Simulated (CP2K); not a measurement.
Crystal: TiS.

```xyz
2
Lattice="3.6087 0.0000 0.0000 -1.8043 3.1252 0.0000 0.0000 0.0000 3.5219" Properties=species:S:1:pos:R:3 pbc="T T T"
Ti    0.0000    0.0000    0.0000
S     1.8043    1.0417    1.7609
```

The cell comes from a database or a generator and needn't be the stable form of this composition.

Base run:

| Property | Result |
| --- | --- |
| Program | CP2K 2026.2 |
| Functional | optB88-vdW |
| Potentials or basis | POTENTIAL_UZH Ti GTH-PBE-q12, S GTH-PBE-q6; TZVP-MOLOPT-PBE-GTH basis |
| Density cutoff | 9184 eV |
| k mesh | 9 × 9 × 8 |
| Occupations | fermi-dirac, width 0.05 eV |
| Spin | no spin polarisation |

Its results: band gap on the k mesh none (metal or under the smearing width); pressure -21.1 GPa.

Task: After a change of settings the same cell gave: band gap on the k mesh none (metal or under the smearing width); pressure -18.0 GPa. Which change was it?
A. functional from optB88-vdW to AM05
B. functional from optB88-vdW to PBEsol
C. functional from optB88-vdW to LDA
D. functional from optB88-vdW to TASK

Result: D.

Caveats: the potentials were made for another functional, which shifts forces and pressure; the basis of atomic orbitals isn't converged, which shifts pressures, moduli and gaps.

Runs at the PBE level aren't shown here.

Cost: 6 timed runs behind this (inputs of 2 atoms) took 43 s to 2 min of wall time each (median 45 s), on one thread of Arm Neoverse V1. Of these: LDA single point, 43 s; AM05 single point, 44 s; PBEsol single point, 44 s; optB88-vdW single point, 45 s; TASK single point, 2 min. Each time covers all that its run computed. The hosts were shared with other jobs.
